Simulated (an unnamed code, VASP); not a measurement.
# AlN in VASP and in the unnamed code

```
Al N
1.0
     3.12143    0.00000    0.00000
    -1.56072    2.70324    0.00000
     0.00000    0.00000   28.00000
Al N
1 1
Direct
  0.33333 0.66667 0.50000
  0.66667 0.33333 0.50000
```

The cell was built by a generator and needn't be a form met in nature.

Alike in both runs: functional PBE; dispersion D3(BJ); k mesh 9 × 9 × 1; occupations gaussian, width 0.1 eV; no spin polarisation.

The unnamed code relaxed the structure, and its values are those at the end. VASP's run is a single point on that final structure, the one shown.

|  | VASP | unnamed code |
| --- | --- | --- |
| version | VASP 6.6.1 | unnamed code |
| potentials or method | VASP PAW PBE potentials, release 64 (Al, N) | scalar-relativistic, plane waves, PAW |
| plane-wave cutoff (eV) | 520 | 420 |
| valence electrons in the cell | 8 | 8 |

```tsv
	VASP	unnamed code	unnamed code less VASP
gap on the k mesh at the Fermi level (eV)	2.92	2.92	0.000
least direct gap on the mesh (eV)	3.63	3.63	0.000
```

PBE gaps usually lie below the measured ones, often by a third to a half.
